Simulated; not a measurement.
# NiO, rocksalt type: one geometry, two states, part 2 of 2

Aim: solve NiO, rocksalt type (a borrowed structure type, volume estimated) from each of its saved states, at one geometry and mesh, and see which is lowest and how they differ.

DFT, PBE, plane waves, PAW. Earlier steps stand in the parts before.

## (4) State B: the run

input.yaml

```yaml
crystal:
  lattice:
    - [4.18249684, 2.09124842, 2.09124842]
    - [2.09124842, 4.18249684, 2.09124842]
    - [2.09124842, 2.09124842, 4.18249684]
  atoms:
    - { symbol: Ni, position: [0.0, 0.0, 0.0], spin: 2.0 }
    - { symbol: Ni, position: [0.5, 0.5, 0.5], spin: 2.0 }
    - { symbol: O, position: [0.25, 0.25, 0.25] }
    - { symbol: O, position: [0.75, 0.75, 0.75] }
kpoints:
  mp_grid: { grid: [7, 7, 7], shift: [0, 0, 0] }
magnetization:
  spin_polarized: true
scf:
  occupations: { method: gaussian, width: 0.0167 }
  lower_state_search: "off"
  max_iter: 200
hamiltonian:
  pseudopotentials: { kind: paw }
  xc: pbe
basis:
  ecutwfc: 420
  fft_grid_basis: typed
output:
  forces: true
  stress: true
  eigenvalues: true
  bader: true
  populations: true
  elf: true
  write_potential: true
  volumetric_format: npy
  dos:
    e_range: [-12, 8]
    de: 0.05
    projected: { site_lists: { Ni: [Ni], O: [O] } }
checkpoint:
  read: saved_state
```

The program printed:

```text
Warning: checkpoint.read: basis.xc_grid differs: saved 1, current 2 (points along each axis for each point of the dense box; where the key is left out runs that use forces, runs that use the stress, dielectric runs by a finite field, finite-displacement phonons, runs of phonons.displacement_patterns under a GGA or a meta-GGA, phonons by method: dfpt, dielectric runs by the response, runs on support functions, runs on PAW files under a meta-GGA or a hybrid on one, runs at kind: all_electron or under a hybrid on a GGA, runs under a text's formulas of a gradient, and runs on PAW files that evaluate rPW86 or Becke's exchange or LYP's correlation can take a finer level, which can go by the root key accuracy; a number is taken as typed: the saved number, typed, holds this deck to the state's level, where the deck is accepted there); the SCF iterates at this deck's level from the saved density; a trajectory continued from that state goes on on another energy surface; basis.xc_grid: 1, typed and accepted, keeps it on the saved one
Warning: RAYON_NUM_THREADS=1 ignored (pool sized by the plan → 1); use --threads N
Engine: dft, aarch64-unknown-linux-gnu
Pseudopotentials: kind: paw
Pseudopotential: Ni, paw, valence charge 18, recommended cutoff 420 eV (normal), Ni.paw
Pseudopotential: O, paw, valence charge 6, recommended cutoff 420 eV (normal), O.paw
Functional definition: PBE
  parameter kappa = 0.804
  parameter beta = 0.06672455060314922
  exchange = pbe_x(kappa = kappa, mu = beta*pi^2/3)
  correlation = pbe_c(beta = beta)
Crystal: 4 atoms, lattice volume = 36.583 Å³
Basis set: ecut = 420 eV, 707 PW (Γ), exchange–correlation on 72×72×72 points (8 copies of the dense FFT grid, shifted against one another)
Bands: 32, of which v1, the nominal top of the filled ones, is band 24 counted from 1 (23 counted from 0)
Symmetry: 24 space group operations
Space group: Fm-3m (ITA 225), of the structure as read, at distance tolerance 3.3e-5 Å
Magnetic group: BNS 225.116 (UNI 1618), of the structure as read, at distance tolerance 3.3e-5 Å
k-points: 44 of 343
Non-local potential: Ni, projectors of the file, l = 0: 3, l = 1: 2, l = 2: 3, l = 3: 1
Non-local potential: O, projectors of the file, l = 0: 2, l = 1: 2, l = 2: 1
PAW form: soft (Blöchl's): semilocal exchange-correlation on the pseudo side does not see the compensation charge
PAW one-centre angular grid: Ni, 590 points (default); XC on 64 Gauss nodes
PAW one-centre angular grid: O, 110 points (default); XC on 64 Gauss nodes
Initial density: read from a saved state, or passed on in memory by an earlier SCF of this step, an earlier step, the calling program or the single point that the run made first
Starting moments: Σ|m| = 4 μB on 2 of 4 sites; this step starts from the density that it was given
Initial wavefunctions: pseudopotential atomic-orbital guess
Functional: x = pbe(κ = 0.804, μ = 0.2195149727645171), c = pbe(β = 0.06672455060314922)
iter 1 solved again at ethr=7.14e-5 eV; its pass at ethr=3.10e-3 eV (dr2=3.43e-2 eV) is discarded
SCF iter   1: F=—  HF=-12810.431940 eV  |F-HF|=—  |Δ(HF+E_count)|=         —  Δρ=4.00e-2 (↑7.40e-3 ↓4.00e-2)  dr2=3.41e-2  dr2_m=1.45e-1  M=3.573 μB ∫|m|=3.619 μB  β_m=1.00  ethr=7.14e-5  ⟨swp⟩=1.9  Hψ=13948  notcnv=0
preconditioner: auto → Kerker (q_TF=auto, 2.855 Å⁻¹)  [metal: Δε(μ)=0.003 eV  Ē_g=12.988 eV  σ=0.017 eV  W_gap=0.09  n_scr=16 (ndim 8)  ℏωp=34.7 eV  f_vac=0.010  D(μ)=3.93/eV (n_scr^D=48)]
spin=Collinear: Kerker preconditioning applied to the charge; magnetization (m = ρ↑ − ρ↓) channel mixes plain (no charge-response kernel on spin).
SCF iter   2: F=—  HF=-12811.045931 eV  |F-HF|=—  |Δ(HF+E_count)|=   6.14e-1  Δρ=1.46e-2 (↑1.46e-2 ↓1.37e-2)  dr2=1.63e-2  dr2_m=8.61e-4  M=3.545 μB ∫|m|=3.563 μB  β_m=0.30  ethr=7.11e-5  ⟨swp⟩=3.0  Hψ=5919  notcnv=0
SCF iter   3: F=—  HF=-12811.310447 eV  |F-HF|=—  |Δ(HF+E_count)|=   2.65e-1  Δρ=3.78e-3 (↑3.78e-3 ↓3.32e-3)  dr2=1.62e-3  dr2_m=2.76e-4  M=3.545 μB ∫|m|=3.563 μB  β_m=0.30  ethr=3.39e-5  ⟨swp⟩=3.0  Hψ=5375  notcnv=0
SCF iter   4: F=—  HF=-12811.336019 eV  |F-HF|=—  |Δ(HF+E_count)|=   2.56e-2  Δρ=1.20e-3 (↑1.20e-3 ↓9.58e-4)  dr2=3.23e-4  dr2_m=1.50e-4  M=3.545 μB ∫|m|=3.562 μB  β_m=0.30  ethr=3.37e-6  ⟨swp⟩=2.0  Hψ=4928  notcnv=0
SCF iter   5: F=—  HF=-12811.337430 eV  |F-HF|=—  |Δ(HF+E_count)|=   1.41e-3  Δρ=5.65e-4 (↑5.65e-4 ↓4.83e-4)  dr2=4.10e-5  dr2_m=7.26e-5  M=3.545 μB ∫|m|=3.562 μB  β_m=0.30  ethr=6.72e-7  ⟨swp⟩=2.0  Hψ=4797  notcnv=0
SCF iter   6: F=—  HF=-12811.346007 eV  |F-HF|=—  |Δ(HF+E_count)|=   8.58e-3  Δρ=4.35e-4 (↑4.35e-4 ↓2.54e-4)  dr2=2.55e-5  dr2_m=3.39e-5  M=3.545 μB ∫|m|=3.562 μB  β_m=0.30  ethr=8.54e-8  ⟨swp⟩=2.0  Hψ=4940  notcnv=0
Mixer restart at iter 6: flushing history
spin-set hold released at iteration 6 (site moments contracting): the magnetisation degrees of freedom join the quasi-Newton model from the next iteration; the mixer history was flushed
SCF iter   7: F=—  HF=-12811.346075 eV  |F-HF|=—  |Δ(HF+E_count)|=   6.81e-5  Δρ=2.88e-4 (↑2.88e-4 ↓2.28e-4)  dr2=7.01e-6  dr2_m=2.02e-5  M=3.545 μB ∫|m|=3.561 μB  β_m=0.58  ethr=5.32e-8  ⟨swp⟩=2.5  Hψ=4189  notcnv=0
SCF iter   8: F=—  HF=-12811.346149 eV  |F-HF|=—  |Δ(HF+E_count)|=   7.35e-5  Δρ=1.38e-4 (↑1.38e-4 ↓6.04e-5)  dr2=6.16e-6  dr2_m=1.68e-6  M=3.545 μB ∫|m|=3.561 μB  β_m=0.59  ethr=1.46e-8  ⟨swp⟩=2.0  Hψ=4604  notcnv=0
SCF iter   9: F=—  HF=-12811.346155 eV  |F-HF|=—  |Δ(HF+E_count)|=   6.35e-6  Δρ=2.98e-5 (↑2.48e-5 ↓2.98e-5)  dr2=4.97e-7  dr2_m=5.56e-8  M=3.545 μB ∫|m|=3.560 μB  β_m=0.70  ethr=1.28e-8  ⟨swp⟩=2.0  Hψ=4279  notcnv=0
SCF iter  10: F=-12811.346156 eV  HF=-12811.346156 eV  |F-HF|=5.76e-8  |Δ(HF+E_count)|=   4.28e-7  Δρ=8.66e-6 (↑8.66e-6 ↓7.76e-6)  dr2=6.71e-8  dr2_m=4.98e-9  M=3.545 μB ∫|m|=3.560 μB  ethr=2.08e-10  ⟨swp⟩=6.1  Hψ=16510  notcnv=0
the search or the solves at the SCF's close seem to have found levels that the self-consistency loop had missed (the run counts 1). By its estimate they hold under 1e-12 electrons; where the run keeps them, the occupations were computed again with them
SCF 1 converged in 10 iterations: F = -12811.346156 eV  dr2 = 6.71e-8
SCF converged after 10 iterations
Magnetization: 3.5452 μB (25.7726 up, 22.2274 down)
Absolute magnetization: 3.5591 μB (∫|ρ↑−ρ↓|, with the PAW one-centre terms)
Spin contamination: 0.0123 ħ² per cell (⟨S²⟩ above its minimum at these occupations)
Per-site moments (μB) at R_I (Å): [(1.429874907815935, 0.86263997325), (1.429874907815935, 0.8626399732499997), (0.286393968532677, 0.86263997325), (0.28639396853267696, 0.8626399732499997)]
Free energy (F): -12811.346156 eV
Harris-Foulkes:  -12811.346156 eV  (|F-HF|=5.76e-8)
Internal energy: -12811.345743 eV  (E = F + TS)
E sigma→0 (E₀):  -12811.345949 eV
Entropy (-TS):   -0.000412 eV (-0.103 meV/atom)
Fermi energy:    14.412487 eV
--- Per-component energies (eV) ---
  E_band       = -657.414263
  E_kinetic    = 903.730459
  E_local      = -8011.615761  (includes V_loc(G=0)·N_el)
  E_nonlocal   = 1385.574470
  E_hartree    = 3300.180231
  E_xc         = -311.946881
  E_vxc        = -400.160950  (∫ρ·V_xc dr)
  E_paw        = -3584.319425  (= ΣΔE_a)
  E_vpaw       = -1135.318716  (= ΣTr[D̂ρ^β])
  E_aug_tail   = 0.005634  (compensation charges beyond the density's cutoff)
  E_ewald      = -6492.954470
  E_smearing   = -0.000412  (= −TS)
  E_closure    = -0.000000  (closes the sum)
  Σ components = -12811.346156   (vs F -12811.346156, Δ=0.00e0)
--- Forces (eV/Å), atoms counted from 1 ---
  atom   1  Ni    -0.00000000    -0.00000000    -0.00000000
  atom   2  Ni    -0.00000000     0.00000000     0.00000000
  atom   3  O      0.00000000     0.00000000     0.00000000
  atom   4  O      0.00000000     0.00000000     0.00000000
  max |Σ_I F_I| component: 1.45e-28 eV/Å
--- Stress (GPa, compression-positive) ---
        4.455575      -0.106509      -0.106509
       -0.106509       4.455575      -0.106509
       -0.106509      -0.106509       4.455575
  P = ⅓ Tr σ = 4.4556 GPa (44.556 kbar)
--- Band table (eV; the first three rows and the last of 88) ---
  k-point 0 ↑: bands = ["-90.0492", "-90.0466", "-50.4572", "-50.4310", "-50.4310", "-50.4274", "-50.4269", "-50.4269", "-6.0176", "-4.6405", "6.1153", "8.4312", "8.4312", "11.2098", "11.2098", "11.3327", "11.3386", "11.3386", "11.7052", "11.7061", "11.7061", "12.3971", "12.3971", "12.9275", "14.6214", "14.6214", "15.7938", "19.8767", "24.2127", "28.2931", "28.2931", "32.0794"]
  k-point 1 ↑: bands = ["-90.0487", "-90.0463", "-50.4552", "-50.4350", "-50.4319", "-50.4314", "-50.4284", "-50.4282", "-5.8118", "-4.6109", "6.4621", "8.4036", "8.4960", "9.4749", "10.4371", "10.4414", "11.5408", "11.6881", "12.1897", "12.2600", "12.3753", "12.4066", "12.6204", "12.8596", "13.8519", "14.4184", "17.0304", "20.9926", "23.9314", "26.8402", "28.7736", "29.4053"]
  k-point 2 ↑: bands = ["-90.0476", "-90.0460", "-50.4497", "-50.4439", "-50.4415", "-50.4338", "-50.4312", "-50.4312", "-5.3048", "-4.5430", "7.2281", "7.8658", "8.1762", "8.6494", "9.4599", "9.6707", "11.6762", "11.8884", "11.9794", "12.4642", "12.5874", "12.7153", "12.9408", "13.0051", "13.4310", "13.9584", "19.2334", "22.9793", "23.2955", "25.0493", "26.7632", "28.5923"]
  k-point 43 ↓: bands = ["-88.2058", "-88.2057", "-48.6484", "-48.6462", "-48.6372", "-48.6349", "-48.6344", "-48.6325", "-4.8428", "-4.7409", "8.2702", "8.5158", "10.0613", "10.0631", "10.2683", "10.5267", "12.5290", "12.9045", "13.3740", "13.3959", "13.4681", "13.4838", "14.5852", "14.6590", "15.3877", "16.1733", "19.7537", "19.8586", "26.5453", "27.0398", "28.2053", "28.9487"]
--- Löwdin populations: 4 sites ---
  site symbol       q [e]    m [muB]
     0     Ni     16.9428     1.4084
     1     Ni     16.9428     1.4084
     2      O      6.9458     0.3641
     3      O      6.9458     0.3641
  spilling = 0.004640 (of n_electrons = 48.000000)
--- Bader charges: 4 sites ---
  site symbol  charge [e]  shift [e]    m [muB]
     0     Ni      1.1440     0.0036     1.4672
     1     Ni      1.1440     0.0036     1.4672
     2      O     -1.1440     0.0036     0.3054
     3      O     -1.1440     0.0036     0.3054
  estimated error of the sums over rays = 3.3e-4 e
```

Wall time 30 s (1 thread of an Arm CPU, shared host); peak memory 0.39 GiB.

## (5) State B: levels and charges

States per cell by energy window, from dos.tsv and pdos.tsv (tetrahedra; eV from the Fermi level):

```
from    to  total    up  down  Ni d   O p
-8.0  -7.0   1.51  1.12  0.38  0.25  1.01
-7.0  -6.0   2.58  1.23  1.35  0.43  1.86
-6.0  -5.0   3.83  2.74  1.08  1.31  2.41
-5.0  -4.0   3.52  0.84  2.67  1.00  2.44
-4.0  -3.0   0.64  0.15  0.49  0.24  0.39
-3.0  -2.0   3.78  3.52  0.27  3.52  0.19
-2.0  -1.0   6.91  4.57  2.35  5.89  0.90
-1.0   0.0   5.28  1.71  3.57  4.17  1.04
 0.0   1.0   2.02  0.10  1.92  1.66  0.25
 1.0   2.0   1.78  0.00  1.77  1.23  0.48
 2.0   3.0   0.18  0.03  0.15  0.09  0.05
 3.0   4.0   0.13  0.08  0.06  0.00  0.03
 4.0   5.0   0.25  0.14  0.10  0.00  0.06
```

Gathered by element (positive charge: electrons given up): Löwdin charges also hold the electrons that the projection spills.

| element | atoms | Bader charge (e) | Bader volume (Å³) | Löwdin charge (e) | Bader moment, size (μB) |
| --- | --- | --- | --- | --- | --- |
| Ni | 2 | +1.14 | 8.6 | +1.06 | 1.47 |
| O | 2 | -1.14 | 9.7 | -0.95 | 0.31 |

Löwdin charges rest on a small set of atomic orbitals that misses 0.5 % of the electrons, so they need not add up to the cell's charge and can differ from Bader's even in sign.

The main site moments: Ni1 up, Ni2 up.

## (6) Results

The summary covers parts 1 to 2.

| state | free energy (meV/atom) | largest site moment (μB) | size of the net moment (μB/cell) | gap (eV) | pressure (GPa) | largest force (eV/Å) | SCF cycles |
| --- | --- | --- | --- | --- | --- | --- | --- |
| A | 0.0 | 1.37 | 0.00 | 0.98 | 1.4 | 0.00 | 12 |
| B | 133.4 | 1.43 | 3.55 | metal | 4.5 | 0.00 | 10 |

What this shows: State A lies lowest, 133.4 meV per atom under state B. They differ in kind: A is gapped, B is a metal. At the same volume their pressures differ by 3.1 GPa. Every run converged, so convergence alone does not show that a state is the lowest.

Limits of this run: a 3d oxide or halide that comes out metallic without a U or exact exchange, which may be an insulator in nature; gaps of Fe, Co and Ni magnets can come out low on these datasets; the k mesh is coarse for a cell without a gap.
